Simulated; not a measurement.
**What internal relaxation does to the elastic constants of Ga₂SbN**

Method: DFT PBE, scalar-relativistic, plane waves, PAW. Cutoff 420 eV, 12×12×12 k-points (Γ-centred), Fermi-Dirac smearing of 0.15 eV. No spin polarisation.

Equilibrium structure at this level:
```
CELL_PARAMETERS angstrom
1.85077 1.06854 6.70971
-1.85077 1.06854 6.70971
0.00000 -2.13708 6.70971
ATOMIC_POSITIONS crystal
Ga 0.02703 0.02703 0.02703
Ga 0.47992 0.47992 0.47992
Sb 0.61903 0.61903 0.61903
N 0.12402 0.12402 0.12402
```

The cell was built by swapping an element in a database structure (itself possibly hypothetical) and relaxing; it need not be the stable form of this composition. In a metal, frequencies and elastic constants depend on the k mesh and the smearing, soft modes and shear constants most.

Clamped-ion constants (GPa, Voigt order; atoms follow the strain homogeneously):
```
102.5  41.7  46.5 -18.6   0.0   0.0
 41.7 102.5  46.5  18.6   0.0   0.0
 46.5  46.5 155.5   0.0   0.0   0.0
-18.6  18.6   0.0  34.6   0.0   0.0
  0.0   0.0   0.0   0.0  34.6 -18.6
  0.0   0.0   0.0   0.0 -18.6  30.4
```

Question: What are the constants once the atoms relax in each strained cell?

Answer:
```
 67.7  39.7  47.2  -3.8   0.0   0.0
 39.7  67.7  47.2   3.8   0.0   0.0
 47.3  47.3 113.8   0.0   0.0   0.0
 -3.8   3.8   0.0  16.4   0.0   0.0
  0.0   0.0   0.0   0.0  16.4  -3.8
  0.0   0.0   0.0   0.0  -3.8  14.0
```
The Voigt shear modulus goes from 35.0 to 17.0 GPa and the Voigt bulk modulus from 70.0 to 57.5 GPa. Relaxation subtracts ΛᵀK⁻¹Λ/V, with Λ the forces that a strain puts on the atoms and K the zone-centre force constants. At a stable cell this can only lower the diagonal constants, and it acts only for strains that share their symmetry with an optical mode; elsewhere, and where the coupling is weak, the constants hardly move.

Cost: 2 runs of about 45 core-minutes in all, on Intel Xeon Platinum 8259CL (Skylake/Cascade Lake), Intel Xeon 6975P-C (Granite Rapids) (shared hosts).